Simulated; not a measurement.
Ribbons are cut from the relaxed ZnS monolayer (P-6m2, bond 2.24 Å, gap on the mesh 2.55 eV); N counts dimer lines (armchair) or zigzag chains, and the edge energy is per length, the mean of both edges over the sheet. Caps count from half an H2 molecule.

The calculation used DFT PBE, scalar-relativistic, plane waves, PAW.

Cutoff 420 eV, Gaussian smearing of 0.05 eV, energies at zero smearing, symmetry of each start kept, collinear spin where a moment is listed.

| start | atoms | k mesh | edge energy (eV/Å) | period (Å) | gap on the mesh (eV) | highest filled level or Fermi level under vacuum (eV) | size of the moment (μB per cell) |
| --- | --- | --- | --- | --- | --- | --- | --- |
| zigzag, N = 4 with H caps | 10 | 1×1×14 | 0.209 | 3.907 | 0.95 | 5.05 | - |
| zigzag, N = 4 with H caps, edge spins started parallel | 10 | 1×1×14 | 0.209 | 3.906 | 0.95 | 5.05 | 0.00 |
| zigzag, N = 5 with H caps, edge spins started opposed | 12 | 1×1×14 | 0.225 | 3.904 | 0.27 | - | 0.00 |

A dash: not computed, or not clear enough to read.

Edges run without spin may have a lower magnetic state.

Cost: 3 runs of about 32 core-minutes in all, on Arm Neoverse V1 (shared hosts).